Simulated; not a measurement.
## Structure search: one Sn2GeO3 candidate

Theory: DFT PBE, scalar-relativistic, plane waves, PAW. Cutoff 420 eV, Gaussian smearing, Γ-centred meshes. Cell and atoms relax first on a coarse mesh, the cell is then made exact in the group found at 0.06 to 0.08 Å, and last on a converged mesh; the steps can't lower the symmetry of their start. No spin polarisation.

The guess for Sn2GeO3 was proposed by analogy with related compounds (P4/nmm, No. 129). Its size is a guess.

```cif
data_structure
_symmetry_space_group_name_H-M 'P 1'
_symmetry_Int_Tables_number 1
_cell_length_a 3.7500
_cell_length_b 3.7500
_cell_length_c 13.9000
_cell_angle_alpha 90.000
_cell_angle_beta 90.000
_cell_angle_gamma 90.000
_cell_volume 195.47
loop_
_atom_site_label
_atom_site_type_symbol
_atom_site_fract_x
_atom_site_fract_y
_atom_site_fract_z
_atom_site_occupancy
Sn1 Sn 0.00000 0.50000 0.58800 1
Sn2 Sn 0.50000 0.00000 0.74600 1
Sn3 Sn 0.50000 0.00000 0.41200 1
Sn4 Sn 0.00000 0.50000 0.25400 1
Ge1 Ge 0.00000 0.50000 0.92100 1
Ge2 Ge 0.50000 0.00000 0.07900 1
O1 O 0.50000 0.50000 0.66670 1
O2 O 0.00000 0.00000 0.66670 1
O3 O 0.50000 0.50000 0.00000 1
O4 O 0.00000 0.00000 0.00000 1
O5 O 0.00000 0.00000 0.33330 1
O6 O 0.50000 0.50000 0.33330 1
```

Energies over the elements count from the elements' standard structures at the same level (O₂ as a molecule), with no fitted energy shifts. The references include grey tin.

Task: What does it relax into?

Result: The symmetry stays P4/nmm (No. 129). The volume per atom grows by 8.2 %, from 16.3 to 17.6 Å³. The shortest distance goes from 2.17 Å (Sn–O) to 2.13 Å (Ge–O). Conventional cell: a = 3.792 Å, c = 14.701 Å. Sn on its first site is surrounded by 4 O at 2.24 Å; Sn on its second site is surrounded by 4 O at 2.24 Å; around Ge lie 4 O at 2.13 Å; around O on a site of symmetry 2mm lie 4 Sn at 2.24 Å and 4 O at 2.68 Å; around O on a site of symmetry -4m2 lie 4 Ge at 2.13 Å and 4 O at 2.68 Å.

```yaml
crystal:
  lattice:
    - [3.79215, 0.00000, 0.00000]
    - [0.00000, 3.79215, 0.00000]
    - [0.00000, 0.00000, 14.70090]
  atoms:
    - { symbol: Sn, position: [0.00000, 0.50000, 0.59434] }
    - { symbol: Sn, position: [0.50000, 0.00000, 0.75573] }
    - { symbol: Sn, position: [0.50000, 0.00000, 0.40566] }
    - { symbol: Sn, position: [0.00000, 0.50000, 0.24427] }
    - { symbol: Ge, position: [0.00000, 0.50000, 0.93386] }
    - { symbol: Ge, position: [0.50000, 0.00000, 0.06614] }
    - { symbol: O, position: [0.50000, 0.50000, 0.67487] }
    - { symbol: O, position: [0.00000, 0.00000, 0.67487] }
    - { symbol: O, position: [0.50000, 0.50000, 0.00000] }
    - { symbol: O, position: [0.00000, 0.00000, 0.00000] }
    - { symbol: O, position: [0.00000, 0.00000, 0.32513] }
    - { symbol: O, position: [0.50000, 0.50000, 0.32513] }
```

Task: Give its energy and gap.

Result: The formation energy is −1.180 eV/atom and the gap on the 10×10×4 mesh of the 12-atom cell is 0.84 eV.

A negative formation energy is needed for stability but isn't enough: competing phases decide.

The last run used Gaussian smearing of 0.02 eV. No dispersion correction is applied, so the spacing and binding between layers, chains or molecules are poorly described. Kohn–Sham gaps at this level usually fall short of measured ones. A later test with randomly moved atoms led to a structure 9 meV/atom lower, so this end is a saddle point or a shallow minimum.

Of two of the runs behind this (PBE cell relaxation; inputs of 12 atoms), the shorter needed 24 s of wall time and the longer 13 min, on one thread of Intel Xeon at 2.7 GHz. Launch command: `dft run input.yaml --threads 1 --pin off --max-ram 2560MiB --backend cpu --events-out ev --progress --plain --runs-dir out`. The hosts were shared with other jobs. The program was a development build.
